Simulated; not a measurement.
# Relaxing nickel (hcp)

Level of theory: DFT, PBE, plane waves (420 eV) with PAW, scalar-relativistic.

k-point mesh 14×14×8, Fermi-Dirac smearing 0.05 eV, starting moments 0.80, -0.80 μB. Cell and atoms relax.

Starting structure:

```yaml
crystal:
  lattice:
    - [2.491755966, 0.0, 0.0]
    - [-1.245877983, 2.1579239666, 0.0]
    - [0.0, 0.0, 4.0690374925]
  atoms:
    - { symbol: Ni, position: [0.3333333333, 0.6666666667, 0.25], spin: 0.8 }
    - { symbol: Ni, position: [0.6666666667, 0.3333333333, 0.75], spin: -0.8 }
hamiltonian:
  xc: pbe
  pseudopotentials:
    kind: paw
    paw:
      Ni: "pseudopotentials/Ni.paw"
basis:
  ecutwfc: 420
  fft_grid_basis: typed
kpoints:
  mp_grid: { grid: [14, 14, 8], shift: [0, 0, 0] }
magnetization:
  spin_polarized: true
scf:
  occupations: { method: fermi_dirac, width: 0.05 }
relax:
  max_steps: 60
  f_tol: 0.01
  cell: {}
```

Question: What cell does the relaxation end in?

Answer: P6_3/mmc (spin ignored) with a = 2.488 Å, c = 4.078 Å (c/a = 1.639); 10.93 Å³ per atom against 10.94 at the start (-0.1 %).

Question: How much energy does the relaxation gain?

Answer: 0.1 meV per atom.

Question: Which magnetic state does it end in?

Answer: ferromagnetic, net 0.67 μB per atom; moments 0.71 ×2 μB.

The PBE relaxation behind this (2 atoms in its input) needed 2 min of wall time on one thread (processor not recorded). The program was a development build.
